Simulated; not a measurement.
Ga4AsP3: balancing the decomposition

Computed with DFT PBE, scalar-relativistic, plane waves, PAW. All cells share a 420 eV cutoff and Γ-centred k meshes spaced at most about 0.3 Å⁻¹ (2π included). No spin polarisation.

The zero of energy is the elements' standard structures at the same level; no fitted shifts are applied. The references include black phosphorus.

These are static total energies at zero pressure. The reference forms of As and P are held partly by dispersion forces, which this level lacks.

A trial structure of Ga4AsP3 (reached from: P and As ordered on wurtzite sites; relaxed: space group P3m1 (No. 156), a = 3.922 Å, c = 12.937 Å) has a formation energy of -0.395 eV/atom. At its composition the lowest mixture among the elements and 5 reference phases computed alike (others may be missing) consists of these:

```
       phase             source  ΔE_f (eV/atom)
GaAs (F-43m)                COD          -0.352
 GaP (F-43m)  Materials Project          -0.432
```

Problem. Write the balanced decomposition and find its energy per atom, per formula unit and per mole of formula units.

Solution. Balancing Ga, As and P gives Ga4AsP3 → GaAs + 3 GaP. The left side holds 8 atoms, and the products take 2/8 (GaAs) and 6/8 (GaP) of them. The mixture therefore lies at 2/8 × (-0.352) + 6/8 × (-0.432) = -0.412 eV/atom. The reaction energy is -0.412 − (-0.395) = -0.017 eV/atom. Times 8 atoms that is -0.136 eV per Ga4AsP3, and times 96.485 it is -13 kJ per mole of Ga4AsP3. Decomposition is downhill, so the trial structure is unstable against this mixture. A margin this small is within the errors of the functional.
